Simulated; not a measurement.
input.yaml

```yaml
crystal:
  lattice:
    - [-1.791844274, 1.4751338565, 1.3140974738]
    - [1.4751338565, -1.791844274, 1.3140974738]
    - [3.3536150937, 3.3536150937, -1.8941531834]
  atoms:
    - { symbol: Cu, position: [0.9585652268, 0.0414347732, 1.0] }
    - { symbol: Cu, position: [0.7914347732, 0.2085652268, 0.5] }
hamiltonian:
  xc: pbe
  pseudopotentials:
    kind: paw
    paw:
      Cu: "pseudopotentials/Cu.paw"
basis:
  ecutwfc: 420
  fft_grid_basis: typed
kpoints:
  mp_grid: { grid: [26, 26, 12], shift: [0, 0, 0] }
magnetization:
  spin_polarized: false
scf:
  occupations: { method: fermi_dirac, width: 0.1 }
output:
  stress: true
```

Output

```
Engine: dft, x86_64-unknown-linux-gnu
Pseudopotentials: kind: paw
Pseudopotential: Cu, paw, valence charge 19, recommended cutoff 420 eV (normal) 
Functional definition: PBE
  parameter kappa = 0.804
  parameter beta = 0.06672455060314922
  exchange = pbe_x(kappa = kappa, mu = beta*pi^2/3)
  correlation = pbe_c(beta = beta)
Crystal: 2 atoms, lattice volume = 26.835 Å³
Basis set: ecut = 420 eV, 549 PW (Γ)
Bands: 23, of which v1, the nominal top of the filled ones, is band 19 counted from 1 (18 counted from 0)
Symmetry: 4 space group operations
Space group: C2/c (ITA 15), of the structure as read, at distance tolerance 3.0e-5 Å
k-points: 2121 of 8112
Non-local potential: Cu, projectors of the file, l = 0: 3, l = 1: 2, l = 2: 3, l = 3: 1
PAW form: soft (Blöchl's): semilocal exchange-correlation on the pseudo side does not see the compensation charge
PAW one-centre angular grid: Cu, 590 points (default); XC on 64 Gauss nodes
Initial density: superposition of atomic densities (neutral atoms: chi_scale 0, normalization atom), corrected by the library's trained network
Initial wavefunctions: pseudopotential atomic-orbital guess
Functional: x = pbe(κ = 0.804, μ = 0.2195149727645171), c = pbe(β = 0.06672455060314922)
SCF iter   1: F=—  HF=-13250.221752 eV  |F-HF|=—  |Δ(HF+E_count)|=         —  Δρ=1.29e-3  dr2=1.69e-4  ethr=1.77e-3  ⟨swp⟩=4.6  Hψ=178312  notcnv=0
SCF iter   2: F=—  HF=-13250.222004 eV  |F-HF|=—  |Δ(HF+E_count)|=   2.52e-4  Δρ=6.62e-4  dr2=4.55e-5  ethr=4.45e-7  ⟨swp⟩=3.0  Hψ=119699  notcnv=0
SCF iter   3: F=—  HF=-13250.222044 eV  |F-HF|=—  |Δ(HF+E_count)|=   3.93e-5  Δρ=3.94e-4  dr2=1.86e-5  ethr=1.20e-7  ⟨swp⟩=2.6  Hψ=71860  notcnv=0
SCF iter   4: F=—  HF=-13250.222061 eV  |F-HF|=—  |Δ(HF+E_count)|=   1.73e-5  Δρ=5.38e-5  dr2=6.24e-7  ethr=4.90e-8  ⟨swp⟩=2.0  Hψ=67330  notcnv=0
SCF iter   5: F=—  HF=-13250.222061 eV  |F-HF|=—  |Δ(HF+E_count)|=   1.13e-7  Δρ=2.64e-5  dr2=1.75e-7  ethr=1.64e-9  ⟨swp⟩=1.6  Hψ=62687  notcnv=0
SCF iter   6: F=-13250.222061 eV  HF=-13250.222061 eV  |F-HF|=1.09e-8  |Δ(HF+E_count)|=   1.16e-8  Δρ=4.42e-6  dr2=4.50e-9  ethr=2.63e-10  ⟨swp⟩=4.0  Hψ=176650  notcnv=0
SCF 1 converged in 6 iterations: F = -13250.222061 eV  dr2 = 4.50e-9
SCF converged after 6 iterations
Free energy (F): -13250.222061 eV
Harris-Foulkes:  -13250.222061 eV  (|F-HF|=1.09e-8)
Internal energy: -13250.199696 eV  (E = F + TS)
E sigma→0 (E₀):  -13250.210878 eV
Entropy (-TS):   -0.022366 eV (-11.183 meV/atom)
Fermi energy:    14.192921 eV
--- Per-component energies (eV) ---
  E_band       = -803.985661
  E_kinetic    = 597.106995
  E_local      = -8566.477060  (includes V_loc(G=0)·N_el)
  E_nonlocal   = 783.266169
  E_hartree    = 3760.486027
  E_xc         = -176.981844
  E_vxc        = -228.229354  (∫ρ·V_xc dr)
  E_paw        = -3329.446876  (= ΣΔE_a)
  E_vpaw       = -910.622430  (= ΣTr[D̂ρ^β])
  E_aug_tail   = 0.000518  (compensation charges beyond the density's cutoff)
  E_ewald      = -6318.153625
  E_smearing   = -0.022366  (= −TS)
  E_closure    = 0.000000  (closes the sum)
  Σ components = -13250.222061   (vs F -13250.222061, Δ=0.00e0)
--- Stress (GPa, compression-positive) ---
      -11.819844       0.331324       0.034617
        0.331324     -11.819844       0.034617
        0.034617       0.034617     -12.142107
  P = ⅓ Tr σ = -11.9273 GPa (-119.273 kbar)
```

Run time: the PBE equation of state behind this (2 atoms in its input) took 72 s of wall time on one thread (processor not recorded). The program was a development build.
